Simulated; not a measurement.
**ZrTiO4: one candidate of a structure search**

Where does this trial cell of ZrTiO4 go when cell and atoms are let free?

Program: an electronic-structure code. Level of theory: DFT PBE, scalar-relativistic, plane waves, PAW. These are calculated values, not measurements.

## 1. The starting structure

The structure is monoclinic, space group P2/c (No. 13). Conventional cell: a = 4.767 Å, b = 3.186 Å, c = 9.535 Å, α = 90.00°, β = 91.89°, γ = 90.00°. Zr (site symmetry -1) has 6 O at 2.09 to 2.13 Å as nearest neighbours. Ti (site symmetry 2) has 4 O at 1.83 to 1.98 Å as nearest neighbours. Around O (site symmetry 1) lie 1 Ti at 1.83 Å and 1 Zr at 2.13 Å. Around O (site symmetry 1) lie 1 Ti at 1.98 Å and 2 Zr at 2.09 Å.

As a file:

```xyz
12
Lattice="4.7674 0.0000 0.0000 0.0000 3.1857 0.0000 -0.3148 0.0000 9.5298" Properties=species:S:1:pos:R:3 pbc="T T T"
Zr    0.0000    1.5929    0.0000
Zr   -0.1574    1.5929    4.7649
Ti    2.1476    2.9085    7.1474
Ti    2.3050    0.2772    2.3825
O     1.2140    1.6158    8.0506
O     1.3714    1.5700    3.2857
O     3.5077    0.0000    8.5528
O     3.6651    3.1857    3.7879
O     0.7875    0.0000    5.7420
O     0.9449    3.1857    0.9771
O     3.0812    1.6158    6.2441
O     3.2386    1.5700    1.4792
```

The start is the relaxed end of an invented cell (made as: elements ordered on the sites of the TiO2 type, Zr/Ti on Ti (Cmmm, No. 65)), taken up again for a closer look.

## 2. The guess as it stands, on a coarse mesh

input.yaml

```yaml
crystal:
  lattice:
    - [4.7673837, 0.0, 0.0]
    - [0.0, 3.1857488, 0.0]
    - [-0.3147523, 0.0, 9.5298215]
  atoms:
    - { symbol: Zr, position: [0.0, 0.5, 0.0] }
    - { symbol: Zr, position: [0.0, 0.5, 0.5] }
    - { symbol: Ti, position: [0.5, 0.912983, 0.75] }
    - { symbol: Ti, position: [0.5, 0.087017, 0.25] }
    - { symbol: O, position: [0.310427, 0.507185, 0.844782] }
    - { symbol: O, position: [0.310427, 0.492815, 0.344782] }
    - { symbol: O, position: [0.795025, 8.0e-06, 0.897474] }
    - { symbol: O, position: [0.795025, 0.999992, 0.397474] }
    - { symbol: O, position: [0.204975, 8.0e-06, 0.602526] }
    - { symbol: O, position: [0.204975, 0.999992, 0.102526] }
    - { symbol: O, position: [0.689573, 0.507185, 0.655218] }
    - { symbol: O, position: [0.689573, 0.492815, 0.155218] }
basis:
  ecutwfc: 420
kpoints:
  mp_grid: { grid: [4, 6, 2] }
hamiltonian:
  xc: pbe
scf:
  occupations: { method: gaussian, width: 0.1 }
  lower_state_search: "off"
output:
  forces: true
  stress: true
  eigenvalues: true
```

The run is started by

```bash
$ dft run input.yaml --threads 4 --pin off --max-ram 8192MiB --backend cpu --events-out ev --progress --plain --runs-dir out
```

Standard output, cut to the lines that bear on the results:

```text
Warning: RAYON_NUM_THREADS=4 ignored (pool sized by the plan → 4); use --threads N
[...]
Pseudopotentials: kind: paw
Pseudopotential: Zr, paw, valence charge 12, recommended cutoff 420 eV (normal), Zr.paw
Pseudopotential: Ti, paw, valence charge 12, recommended cutoff 420 eV (normal), Ti.paw
Pseudopotential: O, paw, valence charge 6, recommended cutoff 420 eV (normal), O.paw
Functional definition: PBE
[...]
Crystal: 12 atoms, lattice volume = 144.736 Å³
Basis set: ecut = 420 eV, 2839 PW (Γ), exchange–correlation on 64×48×128 points (8 copies of the dense FFT grid, shifted against one another)
Bands: 60, of which v1, the nominal top of the filled ones, is band 48 counted from 1 (47 counted from 0)
Symmetry: 4 space group operations
Space group: P2/c (ITA 13), of the structure as read, at distance tolerance 5.3e-5 Å
k-points: 24 of 48
[...]
SCF iter   1: F=—  HF=-17924.815661 eV  |F-HF|=—  |Δ(HF+E_count)|=         —  Δρ=2.77e-3  dr2=1.23e-2  ethr=1.77e-3  ⟨swp⟩=4.3  Hψ=5420  notcnv=0
[...]
SCF iter   8: F=-17924.815467 eV  HF=-17924.815467 eV  |F-HF|=5.27e-9  |Δ(HF+E_count)|=   1.71e-7  Δρ=2.60e-6  dr2=9.60e-9  ethr=1.04e-10  ⟨swp⟩=7.6  Hψ=4838  notcnv=0
[...]
SCF converged after 8 iterations
Free energy (F): -17924.815467 eV
[...]
E sigma→0 (E₀):  -17924.815467 eV
Fermi energy:    9.818411 eV
[...]
--- Forces (eV/Å), atoms counted from 1 ---
  atom   1  Zr     0.00000000     0.00000000     0.00000000
  atom   2  Zr     0.00000000     0.00000000     0.00000000
  atom   3  Ti     0.00000000     0.00663613     0.00000000
  atom   4  Ti     0.00000000    -0.00663613    -0.00000000
  atom   5  O      0.00223959    -0.00262011    -0.00165218
  atom   6  O      0.00223959     0.00262011    -0.00165218
  atom   7  O      0.00276185    -0.00060402     0.00306609
  atom   8  O      0.00276185     0.00060402     0.00306609
[...]
--- Stress (GPa, compression-positive) ---
       -0.010582       0.000000      -0.000526
        0.000000       0.011530      -0.000000
       -0.000526      -0.000000      -0.009525
  P = ⅓ Tr σ = -0.0029 GPa (-0.029 kbar)
--- Band table (eV; the first three rows and the last of 24) ---
[...]
```

It took 2.8 s on 4 threads of Arm Neoverse V2, shared host; peak memory 0.61 GiB.

From the probe: pressure 0.0 GPa, largest force 0.01 eV/Å, gap on this mesh 2.62 eV. The relaxation goes to the converged mesh at once.

## 3. Final relaxation

Edit input.yaml of step 2 so:

```diff
@@ -21,3 +21,3 @@
 kpoints:
-  mp_grid: { grid: [4, 6, 2] }
+  mp_grid: { grid: [6, 8, 4] }
 hamiltonian:
@@ -25,4 +25,3 @@
 scf:
-  occupations: { method: gaussian, width: 0.1 }
-  lower_state_search: "off"
+  occupations: { method: gaussian, width: 0.02 }
 output:
@@ -31 +30,6 @@
   eigenvalues: true
+relax:
+  adjacent_minimum: "off"
+  f_tol: 0.01
+  max_steps: 80
+  cell: { stress_tol: 0.05 }
```

The run is started by

```bash
$ dft run input.yaml --threads 4 --pin off --max-ram 8192MiB --backend cpu --events-out ev --progress --plain --runs-dir out
```

Standard output, cut to the lines that bear on the results:

```text
Warning: RAYON_NUM_THREADS=4 ignored (pool sized by the plan → 4); use --threads N
[...]
[... 5 set-up lines as earlier in the session ...]
[...]
Crystal: 12 atoms, lattice volume = 144.736 Å³
Basis set: ecut = 420 eV, 2839 PW (Γ), exchange–correlation on 64×48×128 points (8 copies of the dense FFT grid, shifted against one another)
Bands: 60, of which v1, the nominal top of the filled ones, is band 48 counted from 1 (47 counted from 0)
[... 2 set-up lines as earlier in the session ...]
k-points: 70 of 192
[...]
  cell:  # Å, volume = 144.7359 Å³
    - [4.7673837, 0.0, 0.0]
    - [0.0, 3.1857488, 0.0]
    - [-0.3147523, 0.0, 9.5298215]
  atoms:
    - { symbol: Zr, position: [0.0, 0.49999999999999994, 0.0] }
    - { symbol: Zr, position: [0.0, 0.49999999999999994, 0.49999999999999994] }
    - { symbol: Ti, position: [0.5, 0.912983, 0.7499999999999999] }
    - { symbol: Ti, position: [0.5, 0.08701699999999998, 0.24999999999999997] }
    - { symbol: O, position: [0.310427, 0.507185, 0.8447819999999999] }
    - { symbol: O, position: [0.31042700000000006, 0.49281499999999995, 0.344782] }
    - { symbol: O, position: [0.795025, 8.0e-6, 0.8974739999999999] }
    - { symbol: O, position: [0.7950249999999999, 0.999992, 0.39747399999999994] }
    - { symbol: O, position: [0.20497500000000002, 8.0e-6, 0.602526] }
    - { symbol: O, position: [0.204975, 0.999992, 0.10252599999999999] }
    - { symbol: O, position: [0.689573, 0.507185, 0.6552179999999999] }
    - { symbol: O, position: [0.689573, 0.49281499999999995, 0.15521799999999997] }
```

Run time: 17 s. Hardware: 4 threads of Arm Neoverse V2, shared host; peak memory 0.83 GiB.

The steps of the relaxation:

```
step  E - E(step 1) (eV/cell)  largest force component (eV/Å)  pressure (GPa)  volume (Å³)
   1                   0.0000                          0.0073            0.00       144.74
   2                   0.0000                          0.0073            0.00       144.74
```

Step 1 is the start. Step 2 repeats the geometry before it on a plane-wave basis chosen anew for that cell, so its energy need not be comparable with the rows above.

|  | before | after | change |
| --- | --- | --- | --- |
| a (Å) | 4.767 | 4.767 | 0.0 % |
| b (Å) | 3.186 | 3.186 | 0.0 % |
| c (Å) | 9.535 | 9.535 | 0.0 % |
| volume (Å³/atom) | 12.06 | 12.06 | 0.0 % |
| shortest distance (Å) | 1.833 | 1.833 | 0.0 % |
| space group (0.01 Å) | P2/c | P2/c | same |

The run keeps the 4 symmetry operations of the start, so it could not have lowered the symmetry.

## 4. Variant: occupations.method cold, occupations.width 0.3

Edit input.yaml of step 3 so:

```diff
@@ -25,7 +25,7 @@
 scf:
-  occupations: { method: gaussian, width: 0.02 }
+  occupations: { method: cold, width: 0.3 }
 output:
   forces: true
+  eigenvalues: true
   stress: true
-  eigenvalues: true
 relax:
```

The run is started by

```bash
$ dft run input.yaml --threads 4 --pin off --max-ram 8192MiB --backend cpu --events-out ev --progress --plain --runs-dir out
```

Standard output:

```text
Warning: RAYON_NUM_THREADS=4 ignored (pool sized by the plan → 4); use --threads N
The last accepted step is kept in <dir> (removed where the run ends without a failure and the disk answers)
Engine: dft, aarch64-unknown-linux-gnu
[... 5 set-up lines as earlier in the session ...]
  parameter kappa = 0.804
  parameter beta = 0.06672455060314922
  exchange = pbe_x(kappa = kappa, mu = beta*pi^2/3)
  correlation = pbe_c(beta = beta)
Crystal: 12 atoms, lattice volume = 144.736 Å³
Basis set: ecut = 420 eV, 2839 PW (Γ), exchange–correlation on 64×48×128 points (8 copies of the dense FFT grid, shifted against one another)
Bands: 60, of which v1, the nominal top of the filled ones, is band 48 counted from 1 (47 counted from 0)
[... 2 set-up lines as earlier in the session ...]
k-points: 70 of 192
Non-local potential: Zr, projectors of the file, l = 0: 3, l = 1: 2, l = 2: 2, l = 3: 2
Non-local potential: Ti, projectors of the file, l = 0: 3, l = 1: 2, l = 2: 3, l = 3: 1
Non-local potential: O, projectors of the file, l = 0: 2, l = 1: 2, l = 2: 1
PAW form: soft (Blöchl's): semilocal exchange-correlation on the pseudo side does not see the compensation charge
PAW one-centre angular grid: Zr, 590 points (default); XC on 64 Gauss nodes
PAW one-centre angular grid: Ti, 590 points (default); XC on 64 Gauss nodes
PAW one-centre angular grid: O, 110 points (default); XC on 64 Gauss nodes
Initial density: superposition of atomic densities (neutral atoms: chi_scale 0, normalization atom), corrected by the library's trained network
Initial wavefunctions: pseudopotential atomic-orbital guess
Functional: x = pbe(κ = 0.804, μ = 0.2195149727645171), c = pbe(β = 0.06672455060314922)
SCF iter   1: F=—  HF=-17924.816577 eV  |F-HF|=—  |Δ(HF+E_count)|=         —  Δρ=2.76e-3  dr2=1.23e-2  ethr=1.77e-3  ⟨swp⟩=4.2  Hψ=15025  notcnv=0
preconditioner: auto → Resta (q_TF=auto, 2.548 Å⁻¹)  ε∞=5.2  [insulator: Δε(μ)=2.597 eV  Ē_g=13.176 eV  σ=0.300 eV  W_gap=1.00  n_scr=42 (ndim 8)  ℏωp=26.9 eV  f_vac=0.022  D(μ)=0.00/eV (n_scr^D=0)  ε∞_Penn≈5.2]
SCF iter   2: F=—  HF=-17924.815799 eV  |F-HF|=—  |Δ(HF+E_count)|=   7.78e-4  S|Δr|=   1.89e-9  Δρ=1.55e-3  dr2=2.48e-3  ethr=1.28e-5  ⟨swp⟩=2.8  Hψ=8214  notcnv=0
SCF iter   3: F=—  HF=-17924.816046 eV  |F-HF|=—  |Δ(HF+E_count)|=   2.47e-4  S|Δr|=   1.59e-9  Δρ=8.71e-4  dr2=8.86e-4  ethr=2.58e-6  ⟨swp⟩=2.0  Hψ=5711  notcnv=0
SCF iter   4: F=—  HF=-17924.816201 eV  |F-HF|=—  |Δ(HF+E_count)|=   1.55e-4  S|Δr|=   1.59e-9  Δρ=2.75e-4  dr2=9.96e-5  ethr=9.23e-7  ⟨swp⟩=2.2  Hψ=5619  notcnv=0
SCF iter   5: F=—  HF=-17924.816423 eV  |F-HF|=—  |Δ(HF+E_count)|=   2.22e-4  S|Δr|=    0.00e0  Δρ=8.48e-5  dr2=1.14e-5  ethr=1.04e-7  ⟨swp⟩=2.1  Hψ=6399  notcnv=0
SCF iter   6: F=—  HF=-17924.816424 eV  |F-HF|=—  |Δ(HF+E_count)|=   1.85e-6  S|Δr|=    0.00e0  Δρ=5.05e-5  dr2=3.26e-6  ethr=1.19e-8  ⟨swp⟩=2.0  Hψ=6033  notcnv=0
SCF iter   7: F=—  HF=-17924.816425 eV  |F-HF|=—  |Δ(HF+E_count)|=   1.59e-7  S|Δr|=    0.00e0  Δρ=1.42e-5  dr2=2.66e-7  ethr=3.40e-9  ⟨swp⟩=2.0  Hψ=5974  notcnv=0
SCF iter   8: F=-17924.816425 eV  HF=-17924.816425 eV  |F-HF|=5.73e-9  |Δ(HF+E_count)|=   1.72e-7  S|Δr|=    0.00e0  Δρ=2.57e-6  dr2=9.22e-9  ethr=1.04e-10  ⟨swp⟩=9.2  Hψ=15765  notcnv=0
SCF 1 converged in 8 iterations: F = -17924.816425 eV  dr2 = 9.22e-9
relax step   1: F+E_penalty+E_count = -17924.81642483 eV  Δ(F+E_penalty+E_count) = +0.000e0 eV  max|allowed force component| = 7.291e-3 eV/Å  Δτ_max = 0.0000 Å  P = -0.003 GPa  Ω = 144.736 Å³  (8 SCF iters, dr2 threshold 1.00e-7 eV, accepted)
Initial density: handed on by an earlier stage of this run
Initial wavefunctions: pseudopotential atomic-orbital guess (no wavefunctions were taken with the density)
iter 1 solved again at ethr=1.04e-8 eV; its pass at ethr=3.10e-3 eV (dr2=9.95e-6 eV) is discarded
SCF iter   1: F=—  HF=-17924.816230 eV  |F-HF|=—  |Δ(HF+E_count)|=         —  Δρ=3.55e-6  dr2=1.23e-8  ethr=1.04e-8  ⟨swp⟩=5.6  Hψ=29421  notcnv=0
preconditioner: auto → Resta (q_TF=auto, 2.548 Å⁻¹)  ε∞=5.2  [insulator: Δε(μ)=2.617 eV  Ē_g=13.194 eV  σ=0.300 eV  W_gap=1.00  n_scr=42 (ndim 8)  ℏωp=26.9 eV  f_vac=0.022  D(μ)=-0.00/eV (n_scr^D=0)  ε∞_Penn≈5.2]
SCF iter   2: F=—  HF=-17924.816425 eV  |F-HF|=—  |Δ(HF+E_count)|=   1.94e-4  S|Δr|=    0.00e0  Δρ=2.14e-6  dr2=5.89e-9  ethr=1.28e-11  ⟨swp⟩=3.0  Hψ=9099  notcnv=0
SCF iter   3: F=—  HF=-17924.816425 eV  |F-HF|=—  |Δ(HF+E_count)|=   2.26e-9  S|Δr|=    0.00e0  Δρ=1.37e-6  dr2=2.38e-9  ethr=6.13e-12  ⟨swp⟩=2.0  Hψ=5860  notcnv=0
SCF iter   4: F=—  HF=-17924.816425 eV  |F-HF|=—  |Δ(HF+E_count)|=   1.91e-9  S|Δr|=    0.00e0  Δρ=6.23e-7  dr2=6.88e-10  ethr=2.47e-12  ⟨swp⟩=2.0  Hψ=6167  notcnv=0
SCF iter   5: F=-17924.816425 eV  HF=-17924.816425 eV  |F-HF|=1.46e-11  |Δ(HF+E_count)|=  1.27e-10  S|Δr|=    0.00e0  Δρ=3.53e-7  dr2=9.73e-11  ethr=1.00e-12  ⟨swp⟩=3.0  Hψ=15175  notcnv=0
SCF 2 converged in 5 iterations: F = -17924.816425 eV  dr2 = 9.73e-11
relax step   2: F+E_penalty+E_count = -17924.81642483 eV  Δ(F+E_penalty+E_count) = -2.703e-9 eV  max|allowed force component| = 7.265e-3 eV/Å  Δτ_max = 0.0000 Å  P = -0.003 GPa  Ω = 144.736 Å³  stress off target by 1.01e-2 GPa  SCF on the basis re-selected at this cell (its energy is not comparable with the rows above)  (5 SCF iters)
basis re-selected at this cell: Δ(F+E_penalty+E_count) = -2.703e-9 eV, ΔP = +0.000 GPa vs the last step (what re-selecting the basis moved, of the pressure what is left beyond the Pulay correction that the steps carried, after the strain that the cell walked since its last selection, with what the two solves' SCF thresholds leave and, on support functions, any second-order correction that the steps lacked; it is no measure of the basis error at this ecutwfc). This SCF's stress stands 1.01e-2 GPa from its target on what of the cell is left free (relax.cell.stress_tol is 5.00e-2 GPa) and its largest allowed force component is 7.27e-3 eV/Å (relax.f_tol is 1.00e-2 eV/Å): within both
SCF converged after 5 iterations
Stability not checked: this state was not tested for a lower state beside it, because cold or Methfessel-Paxton smearing, or corrected tetrahedra, fill the levels in a way that the test cannot read (fill_not_monotonic; see scf.lower_state_search)
Free energy (F): -17924.816425 eV
Harris-Foulkes:  -17924.816425 eV  (|F-HF|=1.46e-11)
Internal energy: -17924.816425 eV  (E = F + TS)
E sigma→0 (E₀):  -17924.816425 eV
Fermi energy:    10.019822 eV
Step filling:    the computed levels leave a gap of 2.6172 eV = 8.7 smearing widths at the electron count; against every level under it full and every level over it empty, smearing changes F+E_penalty+E_count by +6.70e-11 meV and its σ→0 estimate by -5.92e-9 meV
--- Per-component energies (eV) ---
  E_band       = -688.381008
  E_kinetic    = 2614.328870
  E_local      = -6067.436906  (includes V_loc(G=0)·N_el)
  E_nonlocal   = 539.837949
  E_hartree    = 2192.834549
  E_xc         = -1113.366750
  E_vxc        = -1384.930237  (∫ρ·V_xc dr)
  E_paw        = -9259.622544  (= ΣΔE_a)
  E_vpaw       = -775.869793  (= ΣTr[D̂ρ^β])
  E_aug_tail   = 0.020092  (compensation charges beyond the density's cutoff)
  E_ewald      = -6831.411685
  E_smearing   = 0.000000  (= −TS)
  E_closure    = -0.000000  (closes the sum)
  Σ components = -17924.816425   (vs F -17924.816425, Δ=0.00e0)
--- Forces (eV/Å), atoms counted from 1 ---
  atom   1  Zr     0.00000000     0.00000000     0.00000000
  atom   2  Zr     0.00000000     0.00000000     0.00000000
  atom   3  Ti     0.00000000     0.00726542     0.00000000
  atom   4  Ti     0.00000000    -0.00726542    -0.00000000
  atom   5  O      0.00218368    -0.00289287    -0.00160312
  atom   6  O      0.00218368     0.00289287    -0.00160312
  atom   7  O      0.00273693    -0.00067167     0.00298954
  atom   8  O      0.00273693     0.00067167     0.00298954
  atom   9  O     -0.00273693    -0.00067167    -0.00298954
  atom  10  O     -0.00273693     0.00067167    -0.00298954
  atom  11  O     -0.00218368    -0.00289287     0.00160312
  atom  12  O     -0.00218368     0.00289287     0.00160312
  max |Σ_I F_I| component: 1.73e-18 eV/Å
--- Stress (GPa, compression-positive) ---
       -0.010077       0.000000      -0.000044
        0.000000       0.009615      -0.000000
       -0.000044      -0.000000      -0.008617
  P = ⅓ Tr σ = -0.0030 GPa (-0.030 kbar)
--- Band table (eV; the first three rows and the last of 70) ---
  k-point 0: bands = ["-48.0255", "-48.0255", "-39.2677", "-39.2676", "-24.3301", "-24.3301", "-24.2422", "-24.2420", "-24.2402", "-24.2397", "-17.5674", "-17.5541", "-17.4191", "-17.4085", "-17.0933", "-17.0930", "-8.9198", "-8.3593", "-8.1197", "-8.1183", "-7.7773", "-7.4111", "-7.3083", "-7.2276", "3.4022", "3.8133", "4.1023", "4.1900", "4.6397", "4.8856", "4.9140", "4.9929", "5.3593", "5.5302", "5.6375", "5.6774", "6.3330", "6.4247", "6.6961", "6.6984", "6.7996", "6.9724", "7.6562", "7.6601", "7.8015", "7.9542", "7.9982", "8.5098", "11.3002", "11.4245", "11.6041", "11.7595", "11.8143", "12.0401", "12.2275", "12.7479", "12.8763", "13.7006", "13.7821", "14.0780"]
  k-point 1: bands = ["-48.0255", "-48.0255", "-39.2677", "-39.2676", "-24.3301", "-24.3301", "-24.2422", "-24.2421", "-24.2401", "-24.2398", "-17.5654", "-17.5560", "-17.4177", "-17.4101", "-17.0932", "-17.0930", "-8.8675", "-8.5105", "-8.1067", "-8.0681", "-7.6912", "-7.3832", "-7.3563", "-7.2585", "3.4876", "3.8912", "3.9735", "4.2781", "4.4144", "4.8895", "4.9195", "4.9751", "5.2056", "5.3418", "5.7582", "6.1618", "6.2487", "6.5047", "6.6205", "6.7613", "6.8142", "7.1027", "7.5766", "7.6076", "7.6700", "7.8480", "8.0830", "8.4519", "11.3636", "11.4863", "11.6345", "11.7590", "11.7625", "12.1349", "12.1546", "12.7298", "12.8874", "13.4988", "13.8211", "14.1462"]
  k-point 2: bands = ["-48.0255", "-48.0255", "-39.2677", "-39.2677", "-24.3301", "-24.3301", "-24.2421", "-24.2421", "-24.2400", "-24.2400", "-17.5606", "-17.5606", "-17.4140", "-17.4140", "-17.0931", "-17.0931", "-8.7200", "-8.7200", "-8.0766", "-8.0766", "-7.5036", "-7.5036", "-7.3210", "-7.3210", "3.7109", "3.7109", "4.1097", "4.1097", "4.5369", "4.5369", "4.9387", "4.9387", "5.2779", "5.2779", "6.0247", "6.0247", "6.5210", "6.5210", "6.5937", "6.5937", "7.2179", "7.2179", "7.3988", "7.3988", "7.6382", "7.6382", "8.2919", "8.2919", "11.5110", "11.5110", "11.6300", "11.6300", "11.9317", "11.9317", "12.4524", "12.4524", "13.1485", "13.1485", "13.9999", "13.9999"]
  k-point 69: bands = ["-48.0098", "-48.0098", "-39.2031", "-39.2031", "-24.4515", "-24.4515", "-24.2842", "-24.2842", "-24.2248", "-24.2248", "-18.0269", "-18.0269", "-17.3529", "-17.3529", "-17.2760", "-17.2760", "-8.3581", "-8.3581", "-7.9468", "-7.9468", "-7.5216", "-7.5216", "-7.2543", "-7.2543", "4.1609", "4.1609", "4.2823", "4.2823", "4.7877", "4.7877", "4.9986", "4.9986", "5.3647", "5.3647", "5.8241", "5.8241", "6.2437", "6.2437", "6.4539", "6.4539", "6.8853", "6.8853", "7.4448", "7.4448", "7.7752", "7.7752", "7.8250", "7.8250", "11.3782", "11.3782", "11.7630", "11.7630", "11.8167", "11.8167", "13.1909", "13.1909", "13.4873", "13.4873", "13.8684", "13.8684"]
--- Relaxed structure (1 steps of the walk, 1 accepted, 1 SCFs on fresh bases) ---
  F+E_penalty+E_count = -17924.81642483 eV   max|allowed force component| = 7.265e-3 eV/Å   (the final SCF, on the basis selected at the relaxed cell)
  cell:  # Å, volume = 144.7359 Å³
    - [4.7673837, 0.0, 0.0]
    - [0.0, 3.1857488, 0.0]
    - [-0.3147523, 0.0, 9.5298215]
  atoms:
    - { symbol: Zr, position: [0.0, 0.49999999999999994, 0.0] }
    - { symbol: Zr, position: [0.0, 0.49999999999999994, 0.49999999999999994] }
    - { symbol: Ti, position: [0.5, 0.912983, 0.7499999999999999] }
    - { symbol: Ti, position: [0.5, 0.08701699999999998, 0.24999999999999997] }
    - { symbol: O, position: [0.310427, 0.507185, 0.8447819999999999] }
    - { symbol: O, position: [0.31042700000000006, 0.49281499999999995, 0.344782] }
    - { symbol: O, position: [0.795025, 8.0e-6, 0.8974739999999999] }
    - { symbol: O, position: [0.7950249999999999, 0.999992, 0.39747399999999994] }
    - { symbol: O, position: [0.20497500000000002, 8.0e-6, 0.602526] }
    - { symbol: O, position: [0.204975, 0.999992, 0.10252599999999999] }
    - { symbol: O, position: [0.689573, 0.507185, 0.6552179999999999] }
    - { symbol: O, position: [0.689573, 0.49281499999999995, 0.15521799999999997] }
```

Run time: 17 s. Hardware: 4 threads of Arm Neoverse V2, shared host; peak memory 0.83 GiB.

```tsv
run	ending	energy change	pressure (GPa)	gap (eV)	force (eV/Å)	cycles	time
step 3	converged	0	0.0	2.62	0.01	-	17 s
variant	converged	0.0 meV/atom (σ→0)	0.0	2.62	0.01	13	17 s
```

The changed input (smearing) leaves the energy the same to the digits printed.

## 5. Summary of results

```
                                                              quantity                                                                      value
                                symmetry at the end (tolerance 0.02 Å)                                                  space group P2/c (No. 13)
                                                     conventional cell  a = 4.767 Å, b = 3.186 Å, c = 9.535 Å, α = 90.00°, β = 91.89°, γ = 90.00°
                                                                volume                                                              12.06 Å³/atom
energy over the elements (uncorrected; H, N, O, F and Cl as molecules)                                                              -3.17 eV/atom
                                                       gap on the mesh                                                                    2.62 eV
```

The space group P2/c (No. 13) is kept, at nearly the size of the first guess. It lies below the elements, which doesn't yet make it stable: competing phases were not computed in this session. No finished test with a distortion of lower symmetry is shown, so the end may be a saddle point.
